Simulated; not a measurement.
What does the program print for the nuclei with this input?

The cell is a COD entry whose atoms were relaxed with PBE, the cell held.

```yaml
crystal:
  lattice:
    - [4.086, -8.0305, 0.0]
    - [4.086, 8.0305, 0.0]
    - [-0.5610688069, 0.0, 3.4284942182]
  atoms:
    - { symbol: Cd, position: [0.9903735382, 0.7342268925, 0.5663853733] }
    - { symbol: Cd, position: [0.7342268925, 0.9903735382, 0.5663853733] }
    - { symbol: Cd, position: [0.3113920906, 0.663004934, 0.9123212647] }
    - { symbol: Cd, position: [0.663004934, 0.3113920906, 0.9123212647] }
    - { symbol: Cd, position: [0.287176036, 0.287176036, 0.3101155091] }
    - { symbol: B, position: [0.6210621312, 0.6210621312, 0.973787475] }
    - { symbol: B, position: [0.9720919015, 0.3689032533, 0.3370023348] }
    - { symbol: B, position: [0.3689032533, 0.9720919015, 0.3370023348] }
    - { symbol: Cl, position: [0.0491785822, 0.0491785822, 0.7116196685] }
    - { symbol: O, position: [0.7760194747, 0.6235675177, 0.0194630622] }
    - { symbol: O, position: [0.6235675177, 0.7760194747, 0.0194630622] }
    - { symbol: O, position: [0.4501900285, 0.4501900285, 0.8743426839] }
    - { symbol: O, position: [0.1619040572, 0.4552965307, 0.3466027451] }
    - { symbol: O, position: [0.4552965307, 0.1619040572, 0.3466027451] }
    - { symbol: O, position: [0.1965731704, 0.8359475676, 0.1252643938] }
    - { symbol: O, position: [0.8359475676, 0.1965731704, 0.1252643938] }
    - { symbol: O, position: [0.9120870824, 0.453445211, 0.5552081578] }
    - { symbol: O, position: [0.453445211, 0.9120870824, 0.5552081578] }
kpoints:
  mp_grid: { grid: [4, 4, 7] }
scf:
  occupations: { method: fermi_dirac, width: 0.02 }
hamiltonian:
  xc: lda
  pseudopotentials: { kind: paw }
output:
  forces: true
  stress: true
  populations: true
  efg:
    quadrupole_moments_barn: { B: 0.04059, Cl: -0.08112, O: -0.02558 }
    contact_densities: true
  write_density: true
  write_potential: true
  elf: true
  volumetric_format: npy
```

```sh
dft run input.yaml --threads 1 --pin off --max-ram 3072MiB --backend cpu --events-out ev --progress --plain --runs-dir out
```

Of the output, the block on the nuclei alone is shown; the set-up, the SCF iterations, energies, forces and stress are cut. One atom of each set with nearly equal values is shown.

```
--- PAW observables at the nuclei: V_zz in 10²¹ V/m², potentials from the cell's mean, atoms counted from 1 ---
  atom   1  Cd V_zz =    +4.008541   η = 0.3838   by run symmetry: allowed
            electrostatic potential = -7706.488273 V   contact ρ = 1031668.174774 e/Å³
  atom   3  Cd V_zz =    +3.288868   η = 0.9603   by run symmetry: allowed
            electrostatic potential = -7706.236656 V   contact ρ = 1031667.833011 e/Å³
  atom   5  Cd V_zz =    -4.169925   η = 0.1198   by run symmetry: allowed
            electrostatic potential = -7706.187091 V   contact ρ = 1031671.734379 e/Å³
  atom   6  B  V_zz =    +2.632832   η = 0.0885   by run symmetry: allowed   C_q = +2.5840 MHz
            electrostatic potential = -325.752787 V   contact ρ = 475.868483 e/Å³
  atom   7  B  V_zz =    +2.616597   η = 0.0494   by run symmetry: allowed   C_q = +2.5681 MHz
            electrostatic potential = -325.713666 V   contact ρ = 475.824376 e/Å³
  atom   9  Cl V_zz =    +4.785682   η = 0.6023   by run symmetry: allowed   C_q = -9.3870 MHz
            electrostatic potential = -1778.112695 V   contact ρ = 23906.423115 e/Å³
  atom  10  O  V_zz =    -4.690341   η = 0.7075   by run symmetry: allowed   C_q = +2.9011 MHz
            electrostatic potential = -623.903592 V   contact ρ = 2124.006167 e/Å³
  atom  12  O  V_zz =    -8.196162   η = 0.2269   by run symmetry: allowed   C_q = +5.0695 MHz
            electrostatic potential = -623.987888 V   contact ρ = 2123.453206 e/Å³
  atom  13  O  V_zz =    -4.183046   η = 0.9215   by run symmetry: allowed   C_q = +2.5873 MHz
            electrostatic potential = -623.705376 V   contact ρ = 2124.199375 e/Å³
  atom  15  O  V_zz =    -7.116866   η = 0.3301   by run symmetry: allowed   C_q = +4.4019 MHz
            electrostatic potential = -624.115792 V   contact ρ = 2124.017690 e/Å³
  atom  17  O  V_zz =    -5.229633   η = 0.7701   by run symmetry: allowed   C_q = +3.2346 MHz
            electrostatic potential = -624.157896 V   contact ρ = 2124.006179 e/Å³
```

Hardware: 1 thread of Intel Xeon Platinum 8375C CPU @ 2.90GHz (Ice Lake) (x86_64; 16 cores open to the job, memory cap 3.0 GiB, no GPU), a shared host with a load of 0.7 a core. Wall time 2.1 min, CPU time 2.1 min, peak memory 0.89 GiB.

At this cell the LDA pressure is -5 GPa, so with LDA the cell would shrink if it were relaxed. Without spin–orbit coupling (the program notes it for Cd) the gradients can shift by some per cent, and by up to a factor of two, as the program warns.
